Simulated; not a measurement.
## The perfect (3,1) C nanotube

Aim: is the (3,1) C nanotube a metal or a semiconductor?

Program: an electronic-structure code. Level of theory: DFT PBE, plane waves, PAW; relaxation of a wire's period, in the first sound run; inputs show where later runs differ. Results are calculated unless marked as measured.

## Step 1: The structure

The cell holds 52 atoms: 52 C. Cell: a = 9.623 Å, b = 9.602 Å, c = 15.360 Å, α = 90.0°, β = 90.0°, γ = 90.0°. Vacuum lies along a and b. The structure's axis is c.

## Step 2: The relaxed wire

Band widths follow the bond lengths, so the wire is relaxed first. The atoms and the third cell vector are free; the box across stays fixed as vacuum. A Fermi-Dirac smearing is set since the result may be a metal. The pressure printed is a third of the stress's trace over the whole box, vacuum included; only the stress along the axis is relaxed.

The input, input.yaml:

```yaml
crystal:
  lattice:
    - [9.623, 0.0, 0.0]
    - [0.0, 9.602, 0.0]
    - [0.0, 0.0, 15.3596484335]
  atoms:
    - { symbol: C, position: [0.646652742, 0.500008248, 0.0] }
    - { symbol: C, position: [0.37011991, 0.568316536, 0.012820513] }
    - { symbol: C, position: [0.482307789, 0.645923598, 0.038461538] }
    - { symbol: C, position: [0.447977874, 0.362572967, 0.051282051] }
    - { symbol: C, position: [0.357582026, 0.464831944, 0.076923077] }
    - { symbol: C, position: [0.642390886, 0.464831944, 0.08974359] }
    - { symbol: C, position: [0.551995038, 0.362572967, 0.115384615] }
    - { symbol: C, position: [0.517665123, 0.645923598, 0.128205128] }
    - { symbol: C, position: [0.629853003, 0.568316536, 0.153846154] }
    - { symbol: C, position: [0.35332017, 0.500008248, 0.166666667] }
    - { symbol: C, position: [0.41667051, 0.620976219, 0.192307692] }
    - { symbol: C, position: [0.517665123, 0.354092897, 0.205128205] }
    - { symbol: C, position: [0.390205165, 0.402537803, 0.230769231] }
    - { symbol: C, position: [0.642390886, 0.535184551, 0.243589744] }
    - { symbol: C, position: [0.609767747, 0.402537803, 0.269230769] }
    - { symbol: C, position: [0.447977874, 0.637443528, 0.282051282] }
    - { symbol: C, position: [0.583302403, 0.620976219, 0.307692308] }
    - { symbol: C, position: [0.37011991, 0.431699959, 0.320512821] }
    - { symbol: C, position: [0.37011991, 0.568316536, 0.346153846] }
    - { symbol: C, position: [0.583302403, 0.379040276, 0.358974359] }
    - { symbol: C, position: [0.447977874, 0.362572967, 0.384615385] }
    - { symbol: C, position: [0.609767747, 0.597478692, 0.397435897] }
    - { symbol: C, position: [0.642390886, 0.464831944, 0.423076923] }
    - { symbol: C, position: [0.390205165, 0.597478692, 0.435897436] }
    - { symbol: C, position: [0.517665123, 0.645923598, 0.461538462] }
    - { symbol: C, position: [0.41667051, 0.379040276, 0.474358974] }
    - { symbol: C, position: [0.35332017, 0.500008248, 0.5] }
    - { symbol: C, position: [0.629853003, 0.431699959, 0.512820513] }
    - { symbol: C, position: [0.517665123, 0.354092897, 0.538461538] }
    - { symbol: C, position: [0.551995038, 0.637443528, 0.551282051] }
    - { symbol: C, position: [0.642390886, 0.535184551, 0.576923077] }
    - { symbol: C, position: [0.357582026, 0.535184551, 0.58974359] }
    - { symbol: C, position: [0.447977874, 0.637443528, 0.615384615] }
    - { symbol: C, position: [0.482307789, 0.354092897, 0.628205128] }
    - { symbol: C, position: [0.37011991, 0.431699959, 0.653846154] }
    - { symbol: C, position: [0.646652742, 0.500008248, 0.666666667] }
    - { symbol: C, position: [0.583302403, 0.379040276, 0.692307692] }
    - { symbol: C, position: [0.482307789, 0.645923598, 0.705128205] }
    - { symbol: C, position: [0.609767747, 0.597478692, 0.730769231] }
    - { symbol: C, position: [0.357582026, 0.464831944, 0.743589744] }
    - { symbol: C, position: [0.390205165, 0.597478692, 0.769230769] }
    - { symbol: C, position: [0.551995038, 0.362572967, 0.782051282] }
    - { symbol: C, position: [0.41667051, 0.379040276, 0.807692308] }
    - { symbol: C, position: [0.629853003, 0.568316536, 0.820512821] }
    - { symbol: C, position: [0.629853003, 0.431699959, 0.846153846] }
    - { symbol: C, position: [0.41667051, 0.620976219, 0.858974359] }
    - { symbol: C, position: [0.551995038, 0.637443528, 0.884615385] }
    - { symbol: C, position: [0.390205165, 0.402537803, 0.897435897] }
    - { symbol: C, position: [0.357582026, 0.535184551, 0.923076923] }
    - { symbol: C, position: [0.609767747, 0.402537803, 0.935897436] }
    - { symbol: C, position: [0.482307789, 0.354092897, 0.961538462] }
    - { symbol: C, position: [0.583302403, 0.620976219, 0.974358974] }
kpoints:
  mp_grid: { grid: [1, 1, 6] }
scf:
  occupations: { method: fermi_dirac, width: 0.05 }
hamiltonian:
  xc: pbe
relax:
  cell: { fix: [a, b, alpha, beta, gamma] }
  max_steps: 60
```

Command:

```sh
> dft run input.yaml --threads 8 --pin off --max-ram 16384MiB --backend cpu --events-out ev --progress --plain --runs-dir out
```

Numbers of over 12 decimals in the logs are rounded to 6 here.

The program printed:

```text
Engine: dft, aarch64-unknown-linux-gnu
Pseudopotentials: kind: paw
Pseudopotential: C, paw, valence charge 4, recommended cutoff 420 eV (normal), C.paw
Functional definition: PBE
  parameter kappa = 0.804
  parameter beta = 0.066725
  exchange = pbe_x(kappa = kappa, mu = beta*pi^2/3)
  correlation = pbe_c(beta = beta)
Crystal: 52 atoms, lattice volume = 1419.232 Å³
Basis set: ecut = 420 eV, 27755 PW (Γ), exchange–correlation on 144×144×216 points (8 copies of the dense FFT grid, shifted against one another)
Bands: 156, of which v1, the nominal top of the filled ones, is band 104 counted from 1 (103 counted from 0)
Symmetry: 4 space group operations
Space group: P2221 (ITA 17), of the structure as read, at distance tolerance 1.1e-4 Å
k-points: 4 of 6
Non-local potential: C, projectors of the file, l = 0: 2, l = 1: 2, l = 2: 1
PAW form: soft (Blöchl's): semilocal exchange-correlation on the pseudo side does not see the compensation charge
PAW one-centre angular grid: C, 110 points (default); XC on 64 Gauss nodes
Initial density: superposition of atomic densities (neutral atoms: chi_scale 0, normalization atom), corrected by the library's trained network
Initial wavefunctions: pseudopotential atomic-orbital guess
Functional: x = pbe(κ = 0.804, μ = 0.219515), c = pbe(β = 0.066725)
SCF iter   1: F=—  HF=-12990.189166 eV  |F-HF|=—  |Δ(HF+E_count)|=         —  Δρ=7.88e-3  dr2=5.48e-1  ethr=1.77e-3  ⟨swp⟩=7.0  Hψ=3194  notcnv=0  defer=147
preconditioner: auto → LDOS  [metal: Δε(μ)=0.003 eV  Ē_g=14.306 eV  σ=0.050 eV  W_gap=0.01  n_scr=180 (ndim 8)  ℏωp=14.2 eV  f_vac=0.646  D(μ)=33.19/eV (n_scr^D=198)  β→1.0]
SCF iter   2: F=—  HF=-12990.255063 eV  |F-HF|=—  |Δ(HF+E_count)|=   6.59e-2  Δρ=2.52e-3  dr2=1.31e-1  ethr=2.63e-4  ⟨swp⟩=3.2  Hψ=1276  notcnv=0  defer=155
SCF iter   3: F=—  HF=-12990.232875 eV  |F-HF|=—  |Δ(HF+E_count)|=   2.22e-2  Δρ=7.12e-4  dr2=9.28e-3  ethr=6.32e-5  ⟨swp⟩=2.0  Hψ=839  notcnv=0  defer=155
SCF iter   4: F=—  HF=-12990.233279 eV  |F-HF|=—  |Δ(HF+E_count)|=   4.05e-4  Δρ=2.29e-4  dr2=1.95e-3  ethr=4.46e-6  ⟨swp⟩=2.0  Hψ=883  notcnv=0  defer=155
SCF iter   5: F=—  HF=-12990.233213 eV  |F-HF|=—  |Δ(HF+E_count)|=   6.61e-5  Δρ=9.24e-5  dr2=3.03e-4  ethr=9.40e-7  ⟨swp⟩=2.0  Hψ=728  notcnv=0  defer=155
SCF iter   6: F=—  HF=-12990.233173 eV  |F-HF|=—  |Δ(HF+E_count)|=   4.02e-5  Δρ=2.65e-5  dr2=3.33e-5  ethr=1.46e-7  ⟨swp⟩=2.0  Hψ=771  notcnv=0  defer=155
SCF iter   7: F=—  HF=-12990.234018 eV  |F-HF|=—  |Δ(HF+E_count)|=   8.45e-4  Δρ=1.01e-5  dr2=2.51e-6  ethr=1.60e-8  ⟨swp⟩=2.0  Hψ=932  notcnv=0  defer=155
SCF iter   8: F=—  HF=-12990.234018 eV  |F-HF|=—  |Δ(HF+E_count)|=   4.65e-7  Δρ=3.95e-6  dr2=2.70e-7  ethr=1.21e-9  ⟨swp⟩=2.8  Hψ=886  notcnv=0  defer=155
SCF iter   9: F=-12990.234019 eV  HF=-12990.234019 eV  |F-HF|=1.66e-8  |Δ(HF+E_count)|=   5.76e-8  Δρ=1.30e-6  dr2=2.28e-8  ethr=4.81e-11  ⟨swp⟩=5.0  Hψ=2147  notcnv=0
SCF 1 converged in 9 iterations: F = -12990.234019 eV  dr2 = 2.28e-8
  greatest PAW one-centre occupation: 0.685 electrons in one spin orbital (limit 2), on the C atom at site 49 (counted from 0), in its partial waves of l = 0
relax step   1: F+E_penalty+E_count = -12990.23401854 eV  Δ(F+E_penalty+E_count) = +0.000e0 eV  max|allowed force component| = 3.150e0 eV/Å  Δτ_max = 0.0000 Å  P = +10.504 GPa  Ω = 1419.232 Å³  fix = [a, b, alpha, beta, gamma]  reactions: a +12.768, b +12.768 GPa  (9 SCF iters, dr2 threshold 1.00e-7 eV, accepted)
Crystal: 52 atoms, lattice volume = 1421.012 Å³
Basis set: ecut = 420 eV, 27779 PW (Γ), exchange–correlation on 144×144×216 points (8 copies of the dense FFT grid, shifted against one another)
Initial density: handed on by an earlier stage of this run
Initial wavefunctions: those handed on with the density
iter 1 solved again at ethr=1.46e-3 eV; its pass at ethr=3.10e-3 eV (dr2=3.04e0 eV) is discarded
SCF iter   1: F=—  HF=-12998.008232 eV  |F-HF|=—  |Δ(HF+E_count)|=         —  Δρ=1.45e-2  dr2=2.87e0  ethr=1.46e-3  ⟨swp⟩=2.5  Hψ=2819  notcnv=0
preconditioner: auto → LDOS  [metal: Δε(μ)=0.026 eV  Ē_g=13.145 eV  σ=0.050 eV  W_gap=0.13  n_scr=180 (ndim 8)  ℏωp=14.2 eV  f_vac=0.634  D(μ)=45.63/eV (n_scr^D=342)  β→1.0]
SCF iter   2: F=—  HF=-12997.466613 eV  |F-HF|=—  |Δ(HF+E_count)|=   5.42e-1  Δρ=7.38e-3  dr2=9.11e-1  ethr=1.38e-3  ⟨swp⟩=3.8  Hψ=1570  notcnv=0  defer=1
SCF iter   3: F=—  HF=-12997.211685 eV  |F-HF|=—  |Δ(HF+E_count)|=   2.55e-1  Δρ=1.27e-3  dr2=4.40e-2  ethr=4.38e-4  ⟨swp⟩=2.5  Hψ=1069  notcnv=0  defer=88
SCF iter   4: F=—  HF=-12997.207769 eV  |F-HF|=—  |Δ(HF+E_count)|=   3.92e-3  Δρ=4.19e-4  dr2=8.47e-3  ethr=2.11e-5  ⟨swp⟩=2.0  Hψ=921  notcnv=0  defer=119
SCF iter   5: F=—  HF=-12997.205809 eV  |F-HF|=—  |Δ(HF+E_count)|=   1.96e-3  Δρ=1.37e-4  dr2=5.55e-4  ethr=4.07e-6  ⟨swp⟩=2.0  Hψ=754  notcnv=0  defer=119
SCF iter   6: F=—  HF=-12997.206461 eV  |F-HF|=—  |Δ(HF+E_count)|=   6.51e-4  Δρ=3.90e-5  dr2=2.24e-5  ethr=2.67e-7  ⟨swp⟩=2.0  Hψ=843  notcnv=0  defer=153
SCF iter   7: F=-12997.206479 eV  HF=-12997.206479 eV  |F-HF|=3.18e-7  |Δ(HF+E_count)|=   1.83e-5  Δρ=1.37e-5  dr2=2.96e-6  ethr=2.50e-9  ⟨swp⟩=5.0  Hψ=2131  notcnv=0
SCF 2 converged in 7 iterations: F = -12997.206479 eV  dr2 = 2.96e-6
  greatest PAW one-centre occupation: 0.670 electrons in one spin orbital (limit 2), on the C atom at site 49 (counted from 0), in its partial waves of l = 0
relax step   2: F+E_penalty+E_count = -12997.20647862 eV  Δ(F+E_penalty+E_count) = -6.972e0 eV  max|allowed force component| = 1.286e0 eV/Å  Δτ_max = 0.0648 Å  P = +3.859 GPa  Ω = 1421.012 Å³  energy of the carried Pulay correction = -1.956e-3 eV  fix = [a, b, alpha, beta, gamma]  reactions: a +5.087, b +5.087 GPa  (7 SCF iters, dr2 threshold 5.20e-6 eV, accepted)
Crystal: 52 atoms, lattice volume = 1419.411 Å³
iter 1 solved again at ethr=5.27e-4 eV; its pass at ethr=3.10e-3 eV (dr2=1.10e0 eV) is discarded
SCF iter   1: F=—  HF=-12999.029236 eV  |F-HF|=—  |Δ(HF+E_count)|=         —  Δρ=8.74e-3  dr2=1.05e0  ethr=5.27e-4  ⟨swp⟩=5.2  Hψ=3002  notcnv=0
preconditioner: auto → LDOS  [metal: Δε(μ)=0.002 eV  Ē_g=13.024 eV  σ=0.050 eV  W_gap=0.01  n_scr=180 (ndim 8)  ℏωp=14.2 eV  f_vac=0.626  D(μ)=39.57/eV (n_scr^D=294)  β→1.0]
SCF iter   2: F=—  HF=-12998.835163 eV  |F-HF|=—  |Δ(HF+E_count)|=   1.94e-1  Δρ=4.38e-3  dr2=3.48e-1  ethr=5.03e-4  ⟨swp⟩=3.8  Hψ=1325  notcnv=0  defer=42
SCF iter   3: F=—  HF=-12998.737271 eV  |F-HF|=—  |Δ(HF+E_count)|=   9.79e-2  Δρ=7.88e-4  dr2=1.59e-2  ethr=1.67e-4  ⟨swp⟩=4.2  Hψ=1280  notcnv=0  defer=89
[...]
SCF converged after 4 iterations
Free energy (F): -12999.022595 eV
Harris-Foulkes:  -12999.022595 eV  (|F-HF|=1.26e-10)
Internal energy: -12998.891270 eV  (E = F + TS)
E sigma→0 (E₀):  -12998.956933 eV
Entropy (-TS):   -0.131325 eV (-2.525 meV/atom)
Fermi energy:    -1.278880 eV
--- Per-component energies (eV) ---
  E_band       = -2051.958139
  E_kinetic    = 4686.410859
  E_local      = -40767.031120  (includes V_loc(G=0)·N_el)
  E_nonlocal   = 1410.300973
  E_hartree    = 18012.735419
  E_xc         = -2474.614637
  E_vxc        = -3062.803858  (∫ρ·V_xc dr)
  E_paw        = -5158.302645  (= ΣΔE_a)
  E_vpaw       = -344.305888  (= ΣTr[D̂ρ^β])
  E_aug_tail   = 0.000374  (compensation charges beyond the density's cutoff)
  E_ewald      = 11291.609507
  E_smearing   = -0.131325  (= −TS)
  E_closure    = 0.000000  (closes the sum)
  Σ components = -12999.022595   (vs F -12999.022595, Δ=0.00e0)
--- Forces (eV/Å), atoms counted from 1 ---
  atom   1  C     -0.00145298     0.00328807    -0.00300537
  atom   2  C     -0.00171109    -0.00094269    -0.00237365
  atom   3  C      0.00074093     0.00349702     0.00075841
  atom   4  C     -0.00120252    -0.00111037    -0.00285508
  atom   5  C      0.00043838    -0.00021408    -0.00327177
  atom   6  C     -0.00043838    -0.00021408     0.00327177
  atom   7  C      0.00120252    -0.00111037     0.00285508
  atom   8  C     -0.00074093     0.00349702    -0.00075841
  atom   9  C      0.00171109    -0.00094269     0.00237365
  atom  10  C      0.00145298     0.00328807     0.00300537
  atom  11  C     -0.00025744    -0.00347321    -0.00025814
  atom  12  C      0.00219221    -0.00128055    -0.00082352
  atom  13  C     -0.00367956     0.00014444     0.00619036
  atom  14  C      0.00097932    -0.00039190    -0.00270248
  atom  15  C      0.00010625     0.00090361    -0.00104686
  atom  16  C      0.00250948    -0.00175676     0.00220490
  atom  17  C     -0.00304165     0.00070823    -0.00014617
  atom  18  C     -0.00052973    -0.00288431    -0.00367702
  atom  19  C     -0.00052973     0.00288431     0.00367702
  atom  20  C     -0.00304165    -0.00070823     0.00014617
  atom  21  C      0.00250948     0.00175676    -0.00220490
  atom  22  C      0.00010625    -0.00090361     0.00104686
  atom  23  C      0.00097932     0.00039190     0.00270248
  atom  24  C     -0.00367956    -0.00014444    -0.00619036
  atom  25  C      0.00219221     0.00128055     0.00082352
  atom  26  C     -0.00025744     0.00347321     0.00025814
  atom  27  C      0.00145298    -0.00328807    -0.00300537
  atom  28  C      0.00171109     0.00094269    -0.00237365
  atom  29  C     -0.00074093    -0.00349702     0.00075841
  atom  30  C      0.00120252     0.00111037    -0.00285508
  atom  31  C     -0.00043838     0.00021408    -0.00327177
  atom  32  C      0.00043838     0.00021408     0.00327177
  atom  33  C     -0.00120252     0.00111037     0.00285508
  atom  34  C      0.00074093    -0.00349702    -0.00075841
  atom  35  C     -0.00171109     0.00094269     0.00237365
  atom  36  C     -0.00145298    -0.00328807     0.00300537
  atom  37  C      0.00025744     0.00347321    -0.00025814
  atom  38  C     -0.00219221     0.00128055    -0.00082352
  atom  39  C      0.00367956    -0.00014444     0.00619036
  atom  40  C     -0.00097932     0.00039190    -0.00270248
  atom  41  C     -0.00010625    -0.00090361    -0.00104686
  atom  42  C     -0.00250948     0.00175676     0.00220490
  atom  43  C      0.00304165    -0.00070823    -0.00014617
  atom  44  C      0.00052973     0.00288431    -0.00367702
  atom  45  C      0.00052973    -0.00288431     0.00367702
  atom  46  C      0.00304165     0.00070823     0.00014617
  atom  47  C     -0.00250948    -0.00175676    -0.00220490
  atom  48  C     -0.00010625     0.00090361     0.00104686
  atom  49  C     -0.00097932    -0.00039190     0.00270248
  atom  50  C      0.00367956     0.00014444    -0.00619036
  atom  51  C     -0.00219221    -0.00128055     0.00082352
  atom  52  C      0.00025744    -0.00347321     0.00025814
  max |Σ_I F_I| component: 2.17e-18 eV/Å
--- Stress (GPa, compression-positive) ---
       -0.012021      -0.000000      -0.000000
       -0.000000      -0.012409      -0.000000
       -0.000000      -0.000000      -0.006727
  P = ⅓ Tr σ = -0.0104 GPa (-0.104 kbar)
--- Relaxed structure (15 steps of the walk, 12 accepted, 2 SCFs on fresh bases) ---
  F+E_penalty+E_count = -12999.02259482 eV   max|allowed force component| = 6.190e-3 eV/Å   (the final SCF, on the basis selected at the relaxed cell)
  cell:  # Å, volume = 1420.1589 Å³
    - [9.623, 0.0, 0.0]
    - [0.0, 9.602, 0.0]
    - [0.0, 0.0, 15.369677]
  atoms:
    - { symbol: C, position: [0.660470, 0.499715, 0.00143468] }
    - { symbol: C, position: [0.358510, 0.573663, 0.012873] }
    - { symbol: C, position: [0.480675, 0.659300, 0.039462] }
    - { symbol: C, position: [0.443511, 0.349950, 0.051007] }
    - { symbol: C, position: [0.344893, 0.461715, 0.077485] }
    - { symbol: C, position: [0.655080, 0.461715, 0.089182] }
    - { symbol: C, position: [0.556462, 0.349950, 0.115659] }
    - { symbol: C, position: [0.519298, 0.659300, 0.127205] }
    - { symbol: C, position: [0.641462, 0.573663, 0.153794] }
    - { symbol: C, position: [0.339502, 0.499715, 0.165232] }
    - { symbol: C, position: [0.411609, 0.630110, 0.192007] }
    - { symbol: C, position: [0.520174, 0.339418, 0.203395] }
    - { symbol: C, position: [0.384419, 0.397995, 0.230264] }
    - { symbol: C, position: [0.656680, 0.539402, 0.241835] }
    - { symbol: C, position: [0.614023, 0.399650, 0.268621] }
    - { symbol: C, position: [0.443503, 0.649673, 0.280784] }
    - { symbol: C, position: [0.585768, 0.626779, 0.307568] }
    - { symbol: C, position: [0.360901, 0.428049, 0.319903] }
    - { symbol: C, position: [0.360901, 0.571951, 0.346763] }
    - { symbol: C, position: [0.585768, 0.373221, 0.359099] }
    - { symbol: C, position: [0.443503, 0.350327, 0.385883] }
    - { symbol: C, position: [0.614023, 0.600350, 0.398046] }
    - { symbol: C, position: [0.656680, 0.460598, 0.424832] }
    - { symbol: C, position: [0.384419, 0.602005, 0.436403] }
    - { symbol: C, position: [0.520174, 0.660582, 0.463272] }
    - { symbol: C, position: [0.411609, 0.369890, 0.474660] }
    - { symbol: C, position: [0.339502, 0.500285, 0.501435] }
    - { symbol: C, position: [0.641462, 0.426337, 0.512873] }
    - { symbol: C, position: [0.519298, 0.340700, 0.539462] }
    - { symbol: C, position: [0.556462, 0.650050, 0.551007] }
    - { symbol: C, position: [0.655080, 0.538285, 0.577485] }
    - { symbol: C, position: [0.344893, 0.538285, 0.589182] }
    - { symbol: C, position: [0.443511, 0.650050, 0.615659] }
    - { symbol: C, position: [0.480675, 0.340700, 0.627205] }
    - { symbol: C, position: [0.358510, 0.426337, 0.653794] }
    - { symbol: C, position: [0.660470, 0.500285, 0.665232] }
    - { symbol: C, position: [0.588364, 0.369890, 0.692007] }
    - { symbol: C, position: [0.479799, 0.660582, 0.703395] }
    - { symbol: C, position: [0.615554, 0.602005, 0.730264] }
    - { symbol: C, position: [0.343293, 0.460598, 0.741835] }
    - { symbol: C, position: [0.385950, 0.600350, 0.768621] }
    - { symbol: C, position: [0.556470, 0.350327, 0.780784] }
    - { symbol: C, position: [0.414205, 0.373221, 0.807568] }
    - { symbol: C, position: [0.639071, 0.571951, 0.819903] }
    - { symbol: C, position: [0.639071, 0.428049, 0.846763] }
    - { symbol: C, position: [0.414205, 0.626779, 0.859099] }
    - { symbol: C, position: [0.556470, 0.649673, 0.885883] }
    - { symbol: C, position: [0.385950, 0.399650, 0.898046] }
    - { symbol: C, position: [0.343293, 0.539402, 0.924832] }
    - { symbol: C, position: [0.615554, 0.397995, 0.936403] }
    - { symbol: C, position: [0.479799, 0.339418, 0.963272] }
    - { symbol: C, position: [0.588364, 0.630110, 0.974660] }
```

The job ended after 7.8 min (8 threads of Arm Neoverse V1, shared host; peak memory 3.4 GiB).

Relaxation path:

```tsv
step	energy less that of the first step (eV)	largest force component (eV/Å)	pressure (GPa)	volume (Å³)
1	0.0000	3.1500	10.50	1419.23
2	-6.9725	1.2862	3.86	1421.01
3	-8.5024	0.4688	0.65	1419.41
4	-8.5504	0.5749	-0.62	1427.94
5	-8.7199	0.1454	-0.05	1418.02
6	-8.7297	0.1693	-0.04	1417.79
7	-8.7411	0.1766	-0.04	1418.07
8	-8.6204	0.8316	-0.01	1421.85
9	-8.7775	0.1041	-0.05	1419.66
10	-8.7319	0.2888	0.08	1419.92
11	-8.7868	0.0300	-0.05	1420.42
12	-8.7871	0.0574	0.05	1419.57
13	-8.7875	0.0118	-0.03	1420.05
14	-8.7874	0.0100	-0.02	1420.16
15*	-8.7885	0.0100	0.00	1420.16
16	-8.7886	0.0062	-0.01	1420.16
17*	-8.7886	0.0062	-0.01	1420.16
```

Relaxation steps marked * repeat the geometry before them on a plane-wave basis chosen anew for their cell, so energy and pressure can jump there. Relaxation steps 8, 10, 12 were tried and not accepted.

The run keeps the 4 symmetry operations that it works with, so distortions that break them were not tested.

```tsv
cell as run	before	after	change
c (Å)	15.360	15.370	+0.1 %
```

The atoms that moved most (Å, along periodic axes as changes of fractional coordinates times the final cell, across vacuum about the mean position):

```tsv
atom	dx	dy	dz	length
C14	0.138	0.041	-0.027	0.146
C23	0.138	-0.041	0.027	0.146
C40	-0.138	-0.041	-0.027	0.146
C49	-0.138	0.041	0.027	0.146
C38	-0.024	0.141	-0.027	0.145
C12	0.024	-0.141	-0.027	0.145
C25	0.024	0.141	0.027	0.145
C51	-0.024	-0.141	0.027	0.145
```

This step gave:

| Quantity | Value |
| --- | --- |
| energy at zero smearing | -12998.9569 eV |
| cell length along the wire | 15.37 Å |

The cell's length comes to 15.370 Å with spin left out.

[end of part 1 of 4]

[Logs are printed without paths, hosts, clocks, repeated set-up lines and the standing remarks that a program may print on its own settings, such as how far it seeks lower states.]

[Hosts, paths, dates, database ids (printed as entryN), source tags and the programs' standing remarks are cut or masked in the printed files.]
